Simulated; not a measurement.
Level of theory: DFT PBE, scalar-relativistic, plane waves, PAW. The screen uses 420 eV, coarse Γ-centred meshes (up to 0.6 Å⁻¹ on the start cell), Gaussian smearing of 0.15 eV, tolerances of 0.08 eV/Å and 0.8 GPa and 16 steps at most, with the symmetry of each start kept. No spin polarisation. Energies are free energies per atom, good to some tens of meV/atom, end volumes are rough, and groups of ends are read at 0.1 Å.

Two unrelaxed guesses for Sn₂HBr₃:

A.

```
CELL_PARAMETERS angstrom
3.99708 0.00000 0.00000
0.00000 3.99708 0.00000
0.00000 0.00000 8.96486
ATOMIC_POSITIONS crystal
Sn 0.50000 0.00000 0.73448
Sn 0.00000 0.50000 0.26552
H 0.50000 0.50000 0.00000
Br 0.50000 0.00000 0.38616
Br 0.00000 0.50000 0.61384
Br 0.00000 0.00000 0.00000
```

B.

```
CELL_PARAMETERS angstrom
4.50000 0.00000 0.00000
0.00000 4.50000 0.00000
0.00000 0.00000 7.85000
ATOMIC_POSITIONS crystal
Sn 0.50000 0.00000 0.80000
Sn 0.00000 0.50000 0.20000
H 0.00000 0.00000 0.00000
Br 0.50000 0.50000 0.00000
Br 0.50000 0.00000 0.35000
Br 0.00000 0.50000 0.65000
```

Task: Does the order of the two change on relaxation?

Result: As given, B is lower by 0.17 eV/atom. Relaxed, both reach the same group and a like arrangement, but the cells still differ (a = 4.353 Å, c = 8.332 Å against a = 4.403 Å, c = 8.124 Å), so at the screen's loose tolerances they are two strained forms of one type, 0.00 eV/atom apart, too close to order. A goes from P-4m2 at 23.9 Å³/atom to P-4m2 at 26.3 Å³/atom and gains 0.22 eV/atom. B goes from P-4m2 at 26.5 Å³/atom to P-4m2 at 26.2 Å³/atom and gains 0.06 eV/atom. The closest pair in A goes from H–Br at 2.83 Å to Sn–Br and Sn–H at 2.87 Å. The closest pair in B goes from Sn–Br and Sn–H at 2.74 Å to Sn–Br and Sn–H at 2.88 Å. At the end, in A: Sn has 2 Br at 2.87 Å, 2 H at 2.87 Å, 4 Br at 3.26 Å and 1 Br at 3.51 Å; H has 4 Sn at 2.87 Å, 4 Br at 3.08 Å and 4 Br at 3.67 Å (long contacts); Br on a site of symmetry 2mm is surrounded by 4 Sn at 3.26 Å, 1 Sn at 3.51 Å, 2 Br at 3.67 Å, 2 H at 3.67 Å and 4 Br at 3.92 Å; 1 more site not described. The lowest end among all the guesses of this search lies 0.22 eV/atom under the better of the two.

No dispersion correction is applied, so the spacing and binding between layers, chains or molecules are poorly described (P-4m2 at 26.3 Å³/atom), and this can change margins and order among such cells. With hydrogen, zero-point motion can shift such differences by 10 meV/atom or more.

Run times: of two of the runs behind this (PBE cell relaxation; inputs of 6 atoms), the shorter needed 31 s of wall time and the longer 33 s, on one thread of Intel Xeon at 2.5 GHz (Skylake/Cascade Lake). Launch command: `dft run input.yaml --threads 1 --pin off --max-ram 2560MiB --backend cpu --events-out ev --progress --plain --runs-dir out`. The hosts were shared, and the program was a development build.
